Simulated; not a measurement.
# Formation energy of zincblende-structured RhTe

Computed with an electronic-structure code (plane waves, PAW, 500 eV cutoff): r²SCAN, scalar-relativistic, no spin polarisation, Γ-centred 10×10×10 mesh, 0.05 eV Gaussian smearing; PAW files: the program's generated set soft_2.

The start was a prototype's sites filled with these elements. The Crystallography Open Database lists the compound in space group P63/mmc, so this is a trial structure.

It takes space group F-43m (No. 216, cubic). Conventional cell: a = 5.871 Å, b = 5.871 Å, c = 5.871 Å, α = 90.00°, β = 90.00°, γ = 90.00°. Rh (site symmetry -43m) is surrounded by 4 Te at 2.54 Å. Around Te (site symmetry -43m) lie 4 Rh at 2.54 Å. (Neighbours are counted to 15 % beyond the shortest distance.)

The elements were computed in their standard states with the same datasets, cutoff and functional. Total energies depend on the potentials used, so only differences within one code and one set of settings carry meaning.

Energy of the relaxed cell (2 atoms, smearing extrapolated to zero): -13410.299 eV. Elements, in eV/atom: Rh -6415.272, Te -6994.823.

Task: What is the formation energy?

Result: [-13410.299 − (1 × -6415.272 + 1 × -6994.823)] / 2 = -0.10 eV/atom, or -10 kJ per mole of atoms.

The value is for 0 K, without zero-point energy. A negative value shows stability against the elements alone, not against other compounds or structures.

With 33 valence electrons in the calculation's cell and no magnetic order, the bands, two electrons each, can't all be full or empty: band theory demands a metal. (Only strong correlation, outside this picture, could make a Mott insulator of it.)

Spin–orbit coupling, which matters for such heavy elements, is left out. Spin polarisation wasn't tried.

Run time: the r2SCAN single point behind this (2 atoms in its input) needed 33 s (wall time) on 2 threads of Arm Neoverse V2, with a peak memory of 0.51 GiB. Launch command: `dft run input.yaml --threads 2 --pin off --max-ram 2662MiB --backend cpu --events-out ev --progress --plain --runs-dir out`. The host was shared with other jobs. The program was a development build.
